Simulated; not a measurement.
A trial cell of ScAl2N3, before relaxation:

```cif
data_structure
_symmetry_space_group_name_H-M 'P 1'
_symmetry_Int_Tables_number 1
_cell_length_a 5.6294
_cell_length_b 5.6294
_cell_length_c 5.1000
_cell_angle_alpha 90.000
_cell_angle_beta 90.000
_cell_angle_gamma 60.007
_cell_volume 139.98
loop_
_atom_site_label
_atom_site_type_symbol
_atom_site_fract_x
_atom_site_fract_y
_atom_site_fract_z
_atom_site_occupancy
Sc1 Sc 0.66670 0.33330 0.00000 1
Sc2 Sc 0.33330 0.66670 0.50000 1
Al1 Al 0.00000 0.33340 0.50000 1
Al2 Al 0.00000 0.66660 0.00000 1
Al3 Al 0.66660 0.00000 0.50000 1
Al4 Al 0.33340 0.00000 0.00000 1
N1 N 0.00000 0.33340 0.12500 1
N2 N 0.00000 0.66660 0.62500 1
N3 N 0.66670 0.33330 0.62500 1
N4 N 0.33330 0.66670 0.12500 1
N5 N 0.66660 0.00000 0.12500 1
N6 N 0.33340 0.00000 0.62500 1
```

Level of theory: DFT PBE, scalar-relativistic, plane waves, PAW. Cutoff 420 eV, Gaussian smearing, Γ-centred meshes. Cell and atoms relax first on a coarse mesh, the cell is then made exact in the group found at 0.06 to 0.08 Å, and last on a converged mesh; the steps can't lower the symmetry of their start. No spin polarisation.

A guess keeps its type if space group and coordination stay and the shape of the cell changes little (axis ratios within about 15 %, angles within 6°); the volume may change.

**Question.** Does it keep its structure type, or change into something else?

**Answer.** It keeps its type. The symmetry stays Cmc2_1 (No. 36). The volume per atom grows by 0.6 %, from 11.7 to 11.7 Å³. The shortest distance goes from 1.91 Å (Al–N and Sc–N) to 1.90 Å (Al–N). Counting neighbours within 15 % of an atom's shortest distance, the start has Al 4, N 4, Sc 4 and the end Al 4, N 4, Sc 4.

Formation energies are uncorrected and refer to the elements' standard structures at the same level (N₂ as a molecule).

**Question.** At what energy does it end?

**Answer.** −1.437 eV/atom. It lies below the elements, which doesn't yet make it stable against other compounds or structures.

The last run used a 6×6×6 mesh for its 12-atom cell and Gaussian smearing of 0.02 eV. A later test with randomly moved atoms came back to the same energy, though modes that don't fit the test's cell weren't probed.

Timing: of two of the runs behind this (PBE cell relaxation; inputs of 12 atoms), the shorter took 24 s of wall time and the longer 66 s, on one thread of Intel Xeon 6975P-C (Granite Rapids). Launch command: `dft run input.yaml --threads 1 --pin off --max-ram 2560MiB --backend cpu --events-out ev --progress --plain --runs-dir out`. The hosts were shared, so the times are rough. The program was a development build.
